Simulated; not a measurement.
YB2C2 and LaB2C2: one element swapped

```xyz
10
Lattice="5.3365 0.0000 0.0000 0.0000 5.3365 0.0000 0.0000 0.0000 3.5764" Properties=species:S:1:pos:R:3 pbc="T T T"
C     0.8677    3.5360    1.7882
C     1.8005    0.8677    1.7882
C     4.4688    1.8005    1.7882
C     3.5360    4.4688    1.7882
B     1.9329    4.6011    1.7882
B     0.7354    1.9329    1.7882
B     3.4036    0.7354    1.7882
B     4.6011    3.4036    1.7882
Y     0.0000    0.0000    0.0000
Y     2.6682    2.6682    0.0000
```

Method: PBE, PAW datasets, plane waves to 420 eV, 6×6×9 Γ-centred mesh, fermi-dirac occupations of width 0.100 eV. Spin: none. Single points at fixed atoms.

Now every Y is replaced by La on the same fractional sites, and the cell goes from 10.18 to 11.11 Å³ an atom (a = 5.493 Å, b = 5.493 Å, c = 3.681 Å, α = 90.00°, β = 90.00°, γ = 90.00°; 6×6×9 Γ-centred mesh, fermi-dirac occupations of width 0.100 eV).

**Question.** Give the results for both cells and read them.

**Answer.** The runs give:

```tsv
quantity	YB2C2	LaB2C2
pressure (GPa)	1.4	2.0
formation energy (eV/atom)	-0.450	-0.384
```

Mean Bader charges in e: Y +1.78 becomes La +1.61; C -2.49 → -2.31, B +1.60 → +1.50. La is less electronegative than Y (Pauling 1.10 against 1.22); its site ends 0.16 e more negative, though valence and size count here beside electronegativity. Neither shows a clear gap on its mesh.

Origins: YB2C2, a known structure type with other elements put in, at an estimated volume; LaB2C2, a known structure type with other elements put in, at an estimated volume. An invented cell need not be a known compound.

Caveats: atoms and cells are not relaxed; pressure is positive in compression; a dash marks a value that doesn't apply or isn't given.

Cost: of two timed runs behind this (inputs of 10 atoms), the shorter took 97 s of wall time and the longer 2.4 min, on one thread (processor not recorded). The program was a development build.
